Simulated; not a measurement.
Method: DFT PBE, scalar-relativistic, plane waves, PAW. All cells share a 420 eV cutoff and Γ-centred k meshes spaced at most about 0.3 Å⁻¹ (about 0.25 or finer for metals, 2π included). No spin polarisation.

Temperature and zero-point effects are left out.

**Question.** Which of these relaxed structures of MgSn2O3 is the lowest in energy?
A.

```cif
data_structure
_symmetry_space_group_name_H-M 'P-4m2'
_symmetry_Int_Tables_number 115
_cell_length_a 3.5127
_cell_length_b 3.5127
_cell_length_c 9.1260
_cell_angle_alpha 90.000
_cell_angle_beta 90.000
_cell_angle_gamma 90.000
_cell_volume 112.61
loop_
_atom_site_label
_atom_site_type_symbol
_atom_site_symmetry_multiplicity
_atom_site_Wyckoff_symbol
_atom_site_fract_x
_atom_site_fract_y
_atom_site_fract_z
_atom_site_occupancy
Mg1 Mg 1 d 0.00000 0.00000 0.50000 1
Sn1 Sn 2 g 0.00000 0.50000 0.14004 1
O1 O 1 b 0.50000 0.50000 0.00000 1
O2 O 1 a 0.00000 0.00000 0.00000 1
O3 O 1 c 0.50000 0.50000 0.50000 1
```

B.

```cif
data_structure
_symmetry_space_group_name_H-M 'P6/mmm'
_symmetry_Int_Tables_number 191
_cell_length_a 6.1683
_cell_length_b 6.1683
_cell_length_c 3.9329
_cell_angle_alpha 90.000
_cell_angle_beta 90.000
_cell_angle_gamma 120.000
_cell_volume 129.59
loop_
_atom_site_label
_atom_site_type_symbol
_atom_site_symmetry_multiplicity
_atom_site_Wyckoff_symbol
_atom_site_fract_x
_atom_site_fract_y
_atom_site_fract_z
_atom_site_occupancy
Mg1 Mg 1 b 0.00000 0.00000 0.50000 1
Sn1 Sn 2 d 0.33333 0.66667 0.50000 1
O1 O 2 c 0.33333 0.66667 0.00000 1
O2 O 1 a 0.00000 0.00000 0.00000 1
```

C.

```cif
data_structure
_symmetry_space_group_name_H-M 'P6/mmm'
_symmetry_Int_Tables_number 191
_cell_length_a 6.1634
_cell_length_b 6.1634
_cell_length_c 3.0720
_cell_angle_alpha 90.000
_cell_angle_beta 90.000
_cell_angle_gamma 120.000
_cell_volume 101.06
loop_
_atom_site_label
_atom_site_type_symbol
_atom_site_symmetry_multiplicity
_atom_site_Wyckoff_symbol
_atom_site_fract_x
_atom_site_fract_y
_atom_site_fract_z
_atom_site_occupancy
Mg1 Mg 1 a 0.00000 0.00000 0.00000 1
Sn1 Sn 2 c 0.33333 0.66667 0.00000 1
O1 O 3 g 0.50000 0.00000 0.50000 1
```

**Answer.** A. The next of these, C, lies 0.45 eV/atom higher. Forms: A P-4m2; C P6/mmm; B P6/mmm. Counting O atoms around Mg and Sn (those within 1.25 times the shortest such distance or 1.15 times the sum of covalent radii; the shortest distance is added where it is long for a bond): A has Mg 4 from 2.5 Å, Sn 4; C has Mg 12 from 3.4 Å, Sn 6; B has Mg 2, Sn 2. All come from invented guesses. The lowest form computed isn't among them: it has space group R-3m (No. 166), 15.2 Å³/atom and lies 0.34 eV/atom below the best shown.

Weakly bound directions are ill-defined at this level, which has no dispersion term (P-4m2, P6/mmm at 21.6 Å³/atom), and this can change margins and order among such cells. Cells relaxed within their symmetry can be saddle points. Some types were kept out of the candidates beforehand, so the set may lack a known form.
